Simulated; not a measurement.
Theory: DFT PBE, scalar-relativistic, plane waves, PAW. The screen uses 420 eV, coarse Γ-centred meshes (up to 0.6 Å⁻¹ on the start cell), Gaussian smearing of 0.15 eV, tolerances of 0.08 eV/Å and 0.8 GPa and 16 steps at most, with the symmetry of each start kept. Magnetic atoms start with parallel moments. Energies are free energies per atom, good to about 0.1 eV/atom between metallic cells, end volumes are rough, and groups of ends are read at 0.1 Å.

Two unrelaxed guesses for NaLaMnMoO6:

A.

```xyz
10
Lattice="0.0000 4.2772 4.2772 4.2772 0.0000 4.2772 4.2772 4.2772 0.0000" Properties=species:S:1:pos:R:3 pbc="T T T"
Na    0.0000    0.0000    0.0000
La    2.1386    2.1386    2.1386
Mn    4.2772    4.2772    4.2772
Mo    6.4158    6.4158    6.4158
O     2.2613    4.2772    4.2772
O     6.2931    4.2772    4.2772
O     4.2772    2.2613    4.2772
O     4.2772    6.2931    4.2772
O     4.2772    4.2772    2.2613
O     4.2772    4.2772    6.2931
```

B.

```xyz
10
Lattice="0.0000 3.9254 3.9254 3.9254 0.0000 3.9254 3.9254 3.9254 0.0000" Properties=species:S:1:pos:R:3 pbc="T T T"
Na    1.9627    1.9627    1.9627
La    5.8881    5.8881    5.8881
Mn    3.9254    3.9254    3.9254
Mo    0.0000    0.0000    0.0000
O     1.9720    3.9254    3.9254
O     5.8788    3.9254    3.9254
O     3.9254    3.9254    1.9720
O     3.9254    3.9254    5.8788
O     3.9254    5.8788    3.9254
O     3.9254    1.9720    3.9254
```

Question: Which is lower as given, and which after relaxing?

Answer: As given, B is lower by 1.17 eV/atom. Relaxed, B is lower by 0.79 eV/atom, so the order holds. A goes from F-43m at 15.6 Å³/atom to F-43m at 11.6 Å³/atom and gains 0.39 eV/atom. B goes from F-43m at 12.1 Å³/atom to F-43m at 11.6 Å³/atom and gains 0.01 eV/atom. The closest pair in A goes from Mn–O at 2.02 Å to Mn–O at 1.82 Å. The closest pair in B goes from Mn–O at 1.95 Å to Mn–O at 1.92 Å. At the end: counting O atoms around La, Mn, Mo and Na (those within 1.25 times the shortest such distance or 1.15 times the sum of covalent radii; the shortest distance is added where it is long for a bond), A has Na 6, La 12, Mn 6, Mo 12 from 2.7 Å and B has Na 12 from 2.7 Å, La 12, Mn 6, Mo 6.

No Hubbard U is applied to the 3d shell of Mn. Other magnetic orders may lie lower.

Of two of the runs behind this (PBE cell relaxation; inputs of 10 atoms), the shorter took 18 s of wall time and the longer 47 s, on one thread of Intel Xeon 6975P-C (Granite Rapids). Launch command: `dft run input.yaml --threads 1 --pin off --max-ram 2816MiB --backend cpu --events-out ev --progress --plain --runs-dir out`. The hosts were shared, so the times are rough. The program was a development build.
